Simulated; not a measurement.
Method: DFT PBE, scalar-relativistic, plane waves, PAW. All cells share a 420 eV cutoff and Γ-centred k meshes spaced at most about 0.3 Å⁻¹ (about 0.25 or finer for metals, 2π included). No spin polarisation.

All energies are static (0 K, no zero-point motion).

Compare these two cells of Cd3Te, each relaxed at this level.

A.

Space group Fm-3m (No. 225). a = 7.547 Å, b = 7.547 Å, c = 7.547 Å, α = 90.00°, β = 90.00°, γ = 90.00°
| atom | site | symmetry | x | y | z |
| --- | --- | --- | --- | --- | --- |
| Cd | 4b | m-3m | 0.5000 | 0.0000 | 0.0000 |
| Cd | 8c | -43m | 0.2500 | 0.7500 | 0.7500 |
| Te | 4a | m-3m | 0.0000 | 0.0000 | 0.0000 |

B.

Space group Cmmm (No. 65). a = 4.256 Å, b = 5.423 Å, c = 9.032 Å, α = 90.00°, β = 90.00°, γ = 90.00°
| atom | site | symmetry | x | y | z |
| --- | --- | --- | --- | --- | --- |
| Cd | 4l | mm2 | 0.5000 | 0.0000 | 0.7352 |
| Cd | 2d | mmm | 0.0000 | 0.0000 | 0.5000 |
| Te | 2a | mmm | 0.0000 | 0.0000 | 0.0000 |

**Question.** Which is lower in energy, and by how much?

**Answer.** They are level within the accuracy (5 meV/atom apart, with B the lower in these runs). A has the BiF3 (D0_3) type, space group Fm-3m (No. 225), 26.9 Å³/atom and no gap on its mesh; B has space group Cmmm (No. 65), 26.1 Å³/atom and no gap. Counting Cd atoms around Te (those within 1.25 times the shortest such distance or 1.15 times the sum of covalent radii, 1.27 where that leaves under three; a plus sign parts nearer from farther groups), A has Te 8+6 and B has Te 4+4. Even the lower one lies +0.06 eV/atom against the reference forms of the elements (uncorrected), so neither is stable at this level. Both come from invented guesses. The lowest form computed isn't among them: it has space group R-3c (No. 167), 27.8 Å³/atom and lies 94 meV/atom below the best shown.

The k mesh leaves some 4 meV/atom of noise in the energy of each metallic cell. Spin–orbit coupling, which can matter for Te, is left out. Cells relaxed within their symmetry can be saddle points. Some types were kept out of the candidates beforehand, so the set may lack a known form.
